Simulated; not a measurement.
The system is TiO.

```
Ti O
1.0
     3.00939    0.00000    0.00000
     0.00000    3.00939    0.00000
     0.00000    0.00000    3.68042
Ti O
1 1
Cartesian
  0.0000 0.0000 0.0000
  0.0000 0.0000 1.8402
```

The cell was built by a generator and needn't be a form met in nature.

```yaml
Program: an electronic-structure code
Task: single point
Functional: PBE
Potentials_or_basis: built-in PAW
Cutoff: "420 eV (not typed: the program's choice for these potentials)"
k_mesh: 9 × 9 × 7
Occupations: fermi-dirac, width 0.05 eV
Spin: no spin polarisation
```

On this cell: pressure 0.1 GPa; largest force under 0.003 eV/Å; band gap on the k mesh none (metal or under the smearing width).

The same run follows on a disturbed copy (atoms moved at random, drawn with an rms of 0.05 Å):

```xyz
2
Lattice="3.0094 0.0000 0.0000 0.0000 3.0094 0.0000 0.0000 0.0000 3.6804" Properties=species:S:1:pos:R:3 pbc="T T T"
Ti    0.0324   -0.0172   -0.0344
O     0.0000    0.0543    1.8335
```

**Question.** What changes?

**Answer.** The energy (extrapolated to zero smearing) moves by -1.8 meV/atom; pressure -0.1 GPa; largest force 0.366 eV/Å; band gap on the k mesh none (metal or under the smearing width).

Forces in eV/Å, atoms in the order of the input:
```
Ti   0.079 -0.176  0.312
O   -0.079  0.176 -0.312
```

Stress tensor (GPa, compression positive):
```
 0.22 -0.04  0.02
-0.04  0.20 -0.05
 0.02 -0.05 -0.84
```

The energy falls, though the first cell shows no forces: that form is unstable against this distortion, unless noise or another electronic state is at work.

Caveats: semilocal functionals often make such compounds metallic where correlation or magnetic order opens a gap, which also shifts bond lengths.

Of two timed runs behind this (PBE single point; inputs of 2 atoms), the shorter needed 1.2 s of wall time and the longer 7 s, on one thread of Intel Xeon at 2.3 GHz. Launch command: `dft run input.yaml --threads 1 --pin off --max-ram 3584MiB --backend cpu --events-out ev --progress --plain --runs-dir out`. The hosts were shared, so the times are rough. The program was a development build.
